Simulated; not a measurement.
The calculation used DFT PBE, scalar-relativistic, plane waves, PAW. Cutoff 420 eV, Γ-centred meshes of about 0.25 Å⁻¹ or finer for metals and 0.3 Å⁻¹ for insulators (2π included), Gaussian smearing. No spin polarisation.

Temperature and zero-point effects are left out.

Two relaxed structures of Al2GaN3:

A.

```xyz
6
Lattice="-1.5755 1.5755 6.6604 1.5755 -1.5755 6.6604 1.5755 1.5755 -6.6604" Properties=species:S:1:pos:R:3 pbc="T T T"
Al    0.0000    0.0000    8.9060
Al    0.0000    0.0000    4.4147
Ga    0.0000    0.0000    0.0000
N     0.0000    1.5755    3.3302
N     1.5755    0.0000    1.1736
N     1.5755    0.0000    5.4867
```

B.

```xyz
12
Lattice="3.1581 0.0000 0.0000 -1.5791 2.7350 0.0000 0.0000 0.0000 15.3065" Properties=species:S:1:pos:R:3 pbc="T T T"
Al    1.5791    0.9117    2.5774
Al    1.5791    0.9117   12.7313
Al    0.0000    1.8233   10.2306
Al    0.0000    1.8233    5.0781
Ga    0.0000    1.8233    0.0101
Ga    1.5791    0.9117    7.6634
N     0.0000    1.8233    1.9961
N     0.0000    1.8233   12.1419
N     1.5791    0.9117   14.6413
N     1.5791    0.9117    9.6494
N     1.5791    0.9117    4.4886
N     0.0000    1.8233    6.9881
```

Question: Which would you expect to be lower, and how large is the difference?

Answer: B is lower, by 11 meV/atom. A has Al and Ga ordered on zinc blende sites, space group I-4m2 (No. 119), 11.0 Å³/atom and a gap of 3.02 eV on its mesh; B has Al and Ga ordered on wurtzite sites, space group P6_3mc (No. 186), 11.0 Å³/atom and a gap of 3.02 eV. In A, Al has 4 N at 1.91 Å; around Ga lie 4 N at 1.96 Å; N on a site of symmetry -4m2 has 4 Al at 1.91 Å; 1 more site not described. In B, around Al on its first site lie 4 N at 1.91 Å; Ga is surrounded by 4 N at 1.94–1.99 Å; N on its first site is surrounded by 3 Al at 1.91 Å and 1 Ga at 1.99 Å; 3 more sites not described. Both come from trial cells of a structure search.

Kohn–Sham gaps at this level usually fall short of measured ones. Cells relaxed within their symmetry can be saddle points.

Of two of the runs behind this (PBE cell relaxation; inputs of 6 to 12 atoms), the shorter took 2.1 min of wall time and the longer 2.9 min, on one thread of Arm Neoverse N1. Launch command: `dft run input.yaml --threads 1 --pin off --max-ram 2560MiB --backend cpu --events-out ev --progress --plain --runs-dir out`. The hosts were shared with other jobs. The program was a development build.
